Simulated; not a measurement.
# InAs (wurtzite): gap against strain (isotropic on every length)

InAs built on the wurtzite prototype, relaxed with r2SCAN, then strained (isotropic on every length; changes of length per length, axes as in the cell below) with the atoms relaxed again within the symmetry that is left. Space group P6_3mc (No. 186), hexagonal; a = 4.312 Å, c = 7.079 Å in the conventional setting, 28.50 Å³ an atom. Around In lie 4 As at 2.64–2.65 Å; around As lie 4 In at 2.64–2.65 Å. No spin polarisation. The prototype was imposed, so other structures may be more stable.

```
CELL_PARAMETERS angstrom
4.31206 0.00000 0.00000
-2.15603 3.73435 0.00000
0.00000 0.00000 7.07917
ATOMIC_POSITIONS crystal
In 0.33333 0.66667 0.00023
In 0.66667 0.33333 0.50023
As 0.33333 0.66667 0.37477
As 0.66667 0.33333 0.87477
```

Gaps are the least over each mesh (HSE06 6×6×4 when unstrained) and the special points, which keep their unstrained names.

```tsv
strain (%)	gap, HSE06 (eV)	edges, HSE06
-5.0	1.320	Γ
-4.0	1.134	Γ
-2.0	0.762	Γ
-1.5	0.670	Γ
-1.0	0.578	Γ
-0.5	0.489	Γ
0.0	0.398	Γ
+1.0	0.221	Γ
+2.0	0.050	Γ
```

Question: Estimate the row for a strain of -3.0 %.

Answer:
```tsv
strain (%)	gap, HSE06 (eV)	edges, HSE06
-3.0	0.948	Γ
```

Between zero and the nearest strains the slope of the HSE06 gap against strain is -0.181 eV per percent for negative and -0.178 for positive strain.

No spin-orbit coupling is included; it can move band edges with weight on the heavy atoms by tenths of an eV.

The meshes of the hybrids are coarse, so their gaps aren't converged to the digits shown.

Time and hardware: 10 timed runs behind this (HSE06 single point; inputs of 4 atoms) took 86 s to 7.8 min of wall time each (median 1.8 min), on 2 to 4 threads of various AMD EPYC, Arm Neoverse and Intel Xeon processors, plus one NVIDIA H100 GPU for 6 of the runs. Launch command of the longest: `dft run input.yaml --threads 2 --pin off --max-ram 2211MiB --backend cpu --events-out ev --progress --plain --runs-dir out`. The hosts were shared, so the times are rough. The program was a development build.
